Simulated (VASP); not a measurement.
Set up this calculation in VASP 6.6.1, as the native input.

- Task: single point
- Functional: LDA
- Potentials or basis: VASP PAW PBE potentials, release 64 (Gd, S)
- Cutoff: 520 eV
- k mesh: 5 × 5 × 5
- Occupations: gaussian, width 0.05 eV
- Spin: collinear spin, random start
- Starting moments: [5.01, 0.0] μB
- Hubbard terms: Gd f U = 5 eV
- Further INCAR settings: ALGO = Fast; EDIFF = 1e-06; NBANDS = 23

The structure of GdS lies in POSCAR:

```
GdS
1.0
    0.0000000000      3.0461880900      3.0461880900
    3.0461880900      0.0000000000      3.0461880900
    3.0461880900      3.0461880900      0.0000000000
Gd S
1 1
Direct
    0.0000000000      0.0000000000      0.0000000000
    0.2500000000      0.2500000000      0.2500000000
```

The cell comes from a database or a generator and needn't be the stable form of this composition.

The input as run:

INCAR

```
SYSTEM = GdS
PREC = Accurate ; ENCUT = 520
EDIFF = 1E-6 ; ISMEAR = 0
SIGMA = 0.05 ; LREAL = .False.
LASPH = .True. ; NELM = 100
ALGO = Fast ; ISIF = 2
LWAVE = .False. ; LCHARG = .False.
ISPIN = 2 ; MAGMOM = 5.01 0
LORBIT = 11 ; LMAXMIX = 6
LDAU = .True. ; LDAUTYPE = 2
LDAUL = 3 -1 ; LDAUU = 5 0
LDAUJ = 0 0 ; LDAUPRINT = 1
GGA = CA ; NBANDS = 23
```

KPOINTS

```
regular mesh
0
Gamma
  5 5 5
  0 0 0
```

Potentials or basis: VASP PAW PBE potentials, release 64 (Gd, S).

Launch:

```bash
$ cat potpaw_PBE.64/Gd/POTCAR potpaw_PBE.64/S/POTCAR > POTCAR
$ mpirun -np 1 vasp_std > vasp.out
```

Results of the run:

| Quantity | Value |
| --- | --- |
| Pressure | -0.2 GPa |
| Band gap on the k mesh | none (metal or under the smearing width) |
| Net moment | 7.32 μB per cell |
| Site moments | Gd +6.97; S -0.04 μB |
| Valence electrons inside the program's atomic spheres | Gd 15.19; S 3.76 |

Caveat: the PAW data sets were made with another functional, which shifts forces and pressure a little; spin-orbit coupling is left out, which moves the levels of the heavy elements; a cell with one magnetic atom can't hold antiferromagnetic order, which such compounds often take.

It took 41 s on 1 thread of Intel(R) Xeon(R) 6975P-C (Granite Rapids), with other jobs on the host, peak memory 0.19 GiB.
